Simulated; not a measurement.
The calculation used DFT PBE, scalar-relativistic, plane waves, PAW. Settings: cutoff 420 eV, Γ-centred meshes spaced at most about 0.3 Å⁻¹, and about 0.25 Å⁻¹ or finer for metals (2π included), Gaussian smearing. No spin polarisation in the final relaxations.

Each of these unrelaxed guesses is relaxed in cell and atoms within its symmetry. A guess keeps its type if space group and coordination stay and the shape of the cell changes little (axis ratios within about 15 %, angles within 6°); the volume may change.

1. Si3Sn2

```cif
data_structure
_symmetry_space_group_name_H-M 'R-3m:H'
_symmetry_Int_Tables_number 166
_cell_length_a 3.0643
_cell_length_b 3.0643
_cell_length_c 37.5300
_cell_angle_alpha 90.000
_cell_angle_beta 90.000
_cell_angle_gamma 120.000
_cell_volume 305.19
loop_
_atom_site_label
_atom_site_type_symbol
_atom_site_symmetry_multiplicity
_atom_site_Wyckoff_symbol
_atom_site_fract_x
_atom_site_fract_y
_atom_site_fract_z
_atom_site_occupancy
Si1 Si 6 c 0.00000 0.00000 0.20000 1
Si2 Si 3 a 0.00000 0.00000 0.00000 1
Sn1 Sn 6 c 0.33333 0.66667 0.06667 1
```

2. GaSbTeSe2

```cif
data_structure
_symmetry_space_group_name_H-M 'P4/mmm'
_symmetry_Int_Tables_number 123
_cell_length_a 5.0259
_cell_length_b 5.0259
_cell_length_c 5.0564
_cell_angle_alpha 90.000
_cell_angle_beta 90.000
_cell_angle_gamma 90.000
_cell_volume 127.72
loop_
_atom_site_label
_atom_site_type_symbol
_atom_site_symmetry_multiplicity
_atom_site_Wyckoff_symbol
_atom_site_fract_x
_atom_site_fract_y
_atom_site_fract_z
_atom_site_occupancy
Ga1 Ga 1 a 0.00000 0.00000 0.00000 1
Sb1 Sb 1 d 0.50000 0.50000 0.50000 1
Te1 Te 1 c 0.50000 0.50000 0.00000 1
Se1 Se 2 e 0.50000 0.00000 0.50000 1
```

3. BeSeS3

```cif
data_structure
_symmetry_space_group_name_H-M 'Pm-3m'
_symmetry_Int_Tables_number 221
_cell_length_a 4.8701
_cell_length_b 4.8701
_cell_length_c 4.8701
_cell_angle_alpha 90.000
_cell_angle_beta 90.000
_cell_angle_gamma 90.000
_cell_volume 115.51
loop_
_atom_site_label
_atom_site_type_symbol
_atom_site_symmetry_multiplicity
_atom_site_Wyckoff_symbol
_atom_site_fract_x
_atom_site_fract_y
_atom_site_fract_z
_atom_site_occupancy
Be1 Be 1 a 0.00000 0.00000 0.00000 1
Se1 Se 1 b 0.50000 0.50000 0.50000 1
S1 S 3 c 0.00000 0.50000 0.50000 1
```

4. Mg3SnN2

```cif
data_structure
_symmetry_space_group_name_H-M 'P6/mmm'
_symmetry_Int_Tables_number 191
_cell_length_a 5.7488
_cell_length_b 5.7488
_cell_length_c 3.2931
_cell_angle_alpha 90.000
_cell_angle_beta 90.000
_cell_angle_gamma 120.000
_cell_volume 94.25
loop_
_atom_site_label
_atom_site_type_symbol
_atom_site_symmetry_multiplicity
_atom_site_Wyckoff_symbol
_atom_site_fract_x
_atom_site_fract_y
_atom_site_fract_z
_atom_site_occupancy
Mg1 Mg 3 g 0.50000 0.00000 0.50000 1
Sn1 Sn 1 a 0.00000 0.00000 0.00000 1
N1 N 2 c 0.33333 0.66667 0.00000 1
```

Q: Which keep their type?

A: Guesses 2, 3 and 4 keep their type.

| guess | kept | start group | end group | V start (Å³/atom) | V end | b/a and c/a, end over start | nearest neighbours start | nearest neighbours end |
| --- | --- | --- | --- | --- | --- | --- | --- | --- |
| 1 | no | R-3m | R-3m | 20.3 | 21.8 | 1.00, 0.53 | Si 12, Sn 12 | Si 3/6, Sn 6 |
| 2 | yes | P4/mmm | P4/mmm | 25.5 | 33.4 | 1.00, 1.08 | Ga 12, Sb 6, Se 2, Te 2 | Ga 12, Sb 6, Se 2, Te 2 |
| 3 | yes | Pm-3m | Pm-3m | 23.1 | 21.3 | 1.00, 1.00 | Be 12, S 2, Se 6 | Be 12, S 2, Se 6 |
| 4 | yes | P6/mmm | P6/mmm | 15.7 | 14.4 | 1.00, 0.90 | Mg 4, N 6, Sn 20 | Mg 4, N 6, Sn 20 |

Neighbours count within 15 % of an atom's shortest distance; end groups are read at 0.02 Å (0.05 Å in metals).

These runs have no spin–orbit coupling, which can matter for Sb and Te. Cells relaxed within their symmetry can be saddle points.

In counts of neighbours, a slash parts the counts of unlike sites.

Cost: 4 of the runs behind this (PBE cell relaxation; inputs of 5 to 6 atoms) needed 6.5 s to 3.3 min of wall time each, on one thread of various Arm Neoverse and Intel Xeon processors. Launch command: `dft run input.yaml --threads 1 --pin off --max-ram 2560MiB --backend cpu --events-out ev --progress --plain --runs-dir out`. The hosts were shared, so the times are rough. The program was a development build.
